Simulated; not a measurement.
**NiAs-type CmSb**

Level of theory: DFT, PBE, scalar-relativistic, collinear spin; plane waves to 420 eV with PAW datasets, Γ-centred 10×10×6 mesh, 0.05 eV Gaussian smearing; PAW files: the program's generated set soft_2.

```yaml
crystal:
  lattice:
    - [4.43229, 0.00000, 0.00000]
    - [-2.21614, 3.83847, 0.00000]
    - [0.00000, 0.00000, 7.62895]
  atoms:
    - { symbol: Cm, position: [0.00000, 0.00000, 0.00000] }
    - { symbol: Cm, position: [0.00000, 0.00000, 0.50000] }
    - { symbol: Sb, position: [0.33333, 0.66667, 0.25000] }
    - { symbol: Sb, position: [0.66667, 0.33333, 0.75000] }
```

This is a trial structure: such lanthanide and actinide compounds mostly take the rock-salt structure.

Magnetic state: ferromagnetic, site spin moments Cm 6.81; Sb -0.09 μB.

The geometry was relaxed with PBE and stays fixed; the gap of the first row includes a band path, the others are on their meshes. A negative pressure means that the level wants a smaller cell.

| level | k-mesh | gap (eV) | P (GPa) | largest spin moment (μB) | f electrons (Löwdin) | rough cost (core-min) |
| --- | --- | --- | --- | --- | --- | --- |
| PBE | 10×10×6 | metal | 0.0 | 6.81 | 7.19 | – |

(1) One more run on this cell gave a gap of zero (metallic), a pressure of -2.8 GPa, a largest spin moment of 6.80 μB. Which level was it?
A. r²SCAN (10×10×6, 500 eV)
B. LDA (10×10×6)
C. PBEsol (10×10×6)
D. PBE with spin–orbit coupling, moments started along [001] (10×10×6)

(2) One more run on this cell gave a gap of zero (metallic), a pressure of 0.1 GPa, a largest spin moment of 6.91 μB. Which level was it?
A. LDA (10×10×6)
B. PBE with spin–orbit coupling, moments started along [001] (10×10×6)
C. PBEsol (10×10×6)
D. r²SCAN (10×10×6, 500 eV)

Answers:

(1) C.

(2) D.

The levels offered and not asked for:
```tsv
level	k-mesh	gap (eV)	P (GPa)	largest spin moment (μB)	f electrons (Löwdin)	rough cost (core-min)
PBE with spin–orbit coupling, moments started along [001]	10×10×6	metal	-0.8	5.86	7.16	8
LDA	10×10×6	metal	-4.6	6.77	7.20	–
```

**Reading the ladder.**

To first order a pressure P at this geometry moves the equilibrium volume by ΔV/V ≈ P/B0, with B0 = 52 GPa from PBE's equation of state: PBE with spin–orbit coupling −0.76/52.2 = −1.5 %, about 32.0 Å³/atom; PBEsol −2.83/52.2 = −5.4 %, about 30.7 Å³/atom; LDA −4.61/52.2 = −8.8 %, about 29.6 Å³/atom (from 32.45). These are estimates, not relaxations, and those over 6 % overshoot where the cell shrinks, since it stiffens.

The pressures rise from LDA over PBEsol to PBE. The gradient terms favour an uneven density and so weaken the binding; PBEsol's are smaller than PBE's, and LDA has none.

Site moments are integrated over atomic spheres, and over Gaussian weights of 0.5 Å with spin–orbit coupling, which catches less, so rows with and without it don't compare exactly; the coupling itself also lowers spin moments.

Without a U the 5f levels of Cm lie too near the Fermi level, so their share of the states there, and what hangs on it, is overstated.

Levels after the first row that show no cost went on from its state.

Pressures are a third of the stress tensor's trace; costs are rough, on shared cores.

A lower state of the open shells can't be excluded.
